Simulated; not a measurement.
Method: DFT PBE, scalar-relativistic, plane waves, PAW. All cells share a 420 eV cutoff and Γ-centred k meshes spaced about 0.3 Å⁻¹ or finer (0.25 for metals, 2π included). Collinear spin where magnetic atoms keep a moment.

All energies are static (0 K, no zero-point motion).

Compare these two cells of CsLiCr2Te2S3, each relaxed at this level.

A. (ferromagnetic moments up to 2.7 μB)

Space group P3m1 (No. 156). a = 3.604 Å, b = 3.604 Å, c = 19.067 Å, α = 90.00°, β = 90.00°, γ = 120.00°
```json
{"atom": "Cs", "site": "1a", "symmetry": "3m.", "x": "0.0000", "y": "0.0000", "z": "0.3740"}
{"atom": "Li", "site": "1c", "symmetry": "3m.", "x": "0.6667", "y": "0.3333", "z": "0.0161"}
{"atom": "Cr", "site": "1a", "symmetry": "3m.", "x": "0.0000", "y": "0.0000", "z": "0.8664"}
{"atom": "Cr", "site": "1b", "symmetry": "3m.", "x": "0.3333", "y": "0.6667", "z": "0.1683"}
{"atom": "Te", "site": "1b", "symmetry": "3m.", "x": "0.3333", "y": "0.6667", "z": "0.5389"}
{"atom": "Te", "site": "1c", "symmetry": "3m.", "x": "0.6667", "y": "0.3333", "z": "0.7728"}
{"atom": "S", "site": "1a", "symmetry": "3m.", "x": "0.0000", "y": "0.0000", "z": "0.1003"}
{"atom": "S", "site": "1b", "symmetry": "3m.", "x": "0.3333", "y": "0.6667", "z": "0.9292"}
{"atom": "S", "site": "1c", "symmetry": "3m.", "x": "0.6667", "y": "0.3333", "z": "0.2341"}
```

B. (ferromagnetic moments up to 2.0 μB)

Space group Cm (No. 8). a = 6.843 Å, b = 10.361 Å, c = 7.978 Å, α = 90.00°, β = 111.22°, γ = 90.00°
```csv
atom,site,symmetry,x,y,z
Cs,2a,m,0.0937,0.0000,0.0085
Li,2a,m,0.5888,0.0000,0.5534
Cr,4b,1,0.2620,0.2055,0.5579
Te,4b,1,0.7192,0.1544,0.2904
S,4b,1,0.6042,0.7927,0.7335
S,2a,m,0.2140,0.0000,0.4837
```

Question: Which form is favoured at zero pressure, and by what margin per atom?

Answer: A is lower, by 52 meV/atom. A has space group P3m1 (No. 156), 23.8 Å³/atom and no gap on its mesh; B has space group Cm (No. 8), 29.3 Å³/atom and no gap. Counting S or Te atoms around Cr, Cs and Li (for each partner element, those within 1.25 times its shortest distance or 1.15 times the sum of covalent radii, where it is the nearest in units of that sum or under 1.3), A has Cs 6, Li 6, Cr 6 and B has Cs 11, Li 5, Cr 4. In A, Cs is surrounded by 3 S at 3.38 Å, 6 Cs at 3.60 Å and 3 Te at 3.77 Å; Li is surrounded by 6 S at 2.63–2.66 Å; Cr on its first site has 3 S at 2.40 Å and 3 Te at 2.74 Å; Te on its first site has 6 Te at 3.60 Å and 3 Cs at 3.77 Å; around S on its first site lie 3 Cr at 2.45 Å and 3 Li at 2.63 Å; 4 more sites not described. In B, around Cs lie 5 S at 3.58–3.92 Å, 1 Li at 4.01 Å and 6 Te at 4.15–4.36 Å; Li is surrounded by 1 S at 2.42 Å, 2 S at 2.56 Å, 2 Te at 3.02 Å, 4 Cr at 3.10–3.27 Å and 1 Cs at 4.01 Å; Cr is surrounded by 3 S at 2.20–2.25 Å and 1 Te at 2.51 Å; Te has 1 Cr at 2.51 Å, 1 Li at 3.02 Å, 1 Te at 3.20 Å, 1 S at 3.55 Å, 1 Cr at 3.59 Å, 3 S at 3.84–3.93 Å, 2 Te at 3.95 Å, 3 Cs at 4.15–4.36 Å and 1 S at 4.26 Å; S on a site of symmetry 1 is surrounded by 2 Cr at 2.24–2.25 Å, 1 Li at 2.56 Å, 3 S at 3.44–3.53 Å, 2 Cs at 3.76–3.92 Å, 2 Te at 3.84–3.93 Å and 1 S at 3.85 Å; 1 more site not described. Both come from trial cells of a structure search, whose lowest cell (P1, 24.1 Å³/atom) lies 17 meV/atom below the lower of the two.

No dispersion correction is applied, so the spacing and binding between layers, chains or molecules are poorly described (P3m1), and this can change margins and order among such cells. These runs have no spin–orbit coupling, which can matter for Te. No Hubbard U is applied to the 3d shell of Cr. Another magnetic order may lie lower. A has imaginary phonons (to 81i cm⁻¹), so it is a saddle point at this level. A kick in its own cell came back all the same. With atoms moved at random, B (by 41 meV/atom) fell into a lower structure. Some types were kept out of the candidates beforehand, so the set may lack a known form.

Wall time of the runs, where recorded: PBE cell relaxation (3 runs, 9 to 18 atoms), 1.8 to 7.1 min each on 5 to 16 threads; PBE phonon run, 24 min on 12 threads. They ran on Intel Xeon Platinum 8259CL (Skylake/Cascade Lake). Launch command of the longest: `dft run input.yaml --threads 12 --pin off --max-ram 43008MiB --backend cpu --events-out ev --progress --plain --runs-dir out`. This isn't a like-for-like benchmark. The hosts were shared, and the program was a development build.
